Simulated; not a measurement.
The calculation used DFT PBE, scalar-relativistic, plane waves, PAW. Each cell gets a short relaxation within its symmetry: 420 eV, a coarse mesh through Γ, smearing of 0.2 eV, at most 16 steps to 0.08 eV/Å and 0.8 GPa. No spin polarisation. Energies are free energies per atom, good to about 0.1 eV/atom between metallic cells, end volumes are rough, and groups of ends are read at 0.1 Å.

Two trial cells of Y3ScRu4, not yet relaxed:

A.

```xyz
8
Lattice="3.2401 1.8707 4.4741 -3.2401 1.8707 4.4741 0.0000 -3.7413 4.4741" Properties=species:S:1:pos:R:3 pbc="T T T"
Y     0.0000   -1.8707    2.2370
Y     1.6200    0.9353    2.2370
Y    -1.6200    0.9353    2.2370
Sc    0.0000    0.0000    6.7111
Ru    0.0000    1.8707    4.4741
Ru   -1.6200   -0.9353    4.4741
Ru    1.6200   -0.9353    4.4741
Ru    0.0000    0.0000    0.0000
```

B.

```xyz
8
Lattice="-3.3502 3.3502 3.3502 3.3502 -3.3502 3.3502 3.3502 3.3502 -3.3502" Properties=species:S:1:pos:R:3 pbc="T T T"
Y     3.3502    0.0000    0.0000
Y     0.0000    3.3502    0.0000
Y     0.0000    0.0000    3.3502
Sc    0.0000    0.0000    0.0000
Ru    1.2011    1.2011    1.2011
Ru    2.1491    2.1491   -2.1491
Ru    2.1491   -2.1491    2.1491
Ru   -2.1491    2.1491    2.1491
```

Question: Does the order of the two change on relaxation?

Answer: As given, A is lower by 0.90 eV/atom. Relaxed, B is lower by 0.31 eV/atom, so the order turns round. A goes from R-3m at 20.3 Å³/atom to R-3m at 19.7 Å³/atom and gains 0.08 eV/atom. B goes from I-43m at 18.8 Å³/atom to Im-3m at 19.1 Å³/atom and gains 1.30 eV/atom. The closest pair in A goes from Sc–Ru and Y–Ru at 2.92 Å to Sc–Ru and Y–Ru at 2.81 Å. The closest pair in B goes from Sc–Ru at 2.08 Å to Sc–Ru and Y–Ru at 2.91 Å. At the end: counting all near atoms (those within 1.25 times the shortest distance at each site; a plus sign parts nearer from farther groups), A has Y 6+6, Sc 6+6, Ru 6+6 and B has Y 8+6, Sc 8+6, Ru 8+6.

Of two of the runs behind this (PBE cell relaxation; inputs of 8 atoms), the shorter took 25 s of wall time and the longer 60 s, on one thread of Arm Neoverse V1. Launch command: `dft run input.yaml --threads 1 --pin off --max-ram 2560MiB --backend cpu --events-out ev --progress --plain --runs-dir out`. The hosts were shared, and the program was a development build.
